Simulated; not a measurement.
## Stability checks on a candidate for MgF2

It was reached by relaxing an invented guess, and it needn't be the stable form of this composition.

These are results of DFT PBE, scalar-relativistic, plane waves, PAW, not measurements. Settings of the last relaxation (12-atom cell): 420 eV, 6×4×6 k points, Gaussian smearing of 0.02 eV, no spin polarisation.

```
Mg F
1.0
     4.66203    0.00000    0.00000
     0.00000    5.64410    0.00000
     0.00000    0.00000    5.12289
Mg F
4 8
Direct
  0.00000 0.65698 0.75000
  0.50000 0.84302 0.25000
  0.00000 0.34302 0.25000
  0.50000 0.15698 0.75000
  0.72819 0.11610 0.41764
  0.77181 0.38390 0.91764
  0.22819 0.38390 0.58236
  0.27181 0.11610 0.08236
  0.27181 0.88390 0.58236
  0.22819 0.61610 0.08236
  0.77181 0.61610 0.41764
  0.72819 0.88390 0.91764
```

Energies over the elements count from the elements' standard structures at the same level (F₂ as a molecule), with no fitted energy shifts.

Q: These tests were run: energy against the elements; random kick, then relaxation without symmetry; phonons on a 2×1×1 q mesh; elastic tensor. What do they show?

A:

```json
{"test": "energy against the elements", "result": "−3.513 eV/atom"}
{"test": "random kick, then relaxation without symmetry", "result": "returns"}
{"test": "phonons on a 2×1×1 q mesh", "result": "no imaginary mode on the mesh"}
{"test": "elastic tensor", "result": "least eigenvalue 46 GPa"}
```

It fails none of these tests. Whether a mixture of other phases lies lower isn't tested here.

The kick test ran on a coarse mesh. The run for the phonons used a 6×4×6 k mesh. The run for the elastic tensor used a 6×4×6 k mesh.

Wall time of the runs, where recorded: PBE single point (12 atoms), 11 s; PBE cell relaxation (12 atoms), 3.2 min; PBE elastic-constant run (12 atoms), 23 min; PBE phonon run, 27 min. They ran on one thread of Arm Neoverse V1. Launch command: `dft run input.yaml --threads 1 --pin off --max-ram 2560MiB --backend cpu --events-out ev --progress --plain --runs-dir out`. This isn't a like-for-like benchmark. The hosts were shared, so the times are rough. The program was a development build.
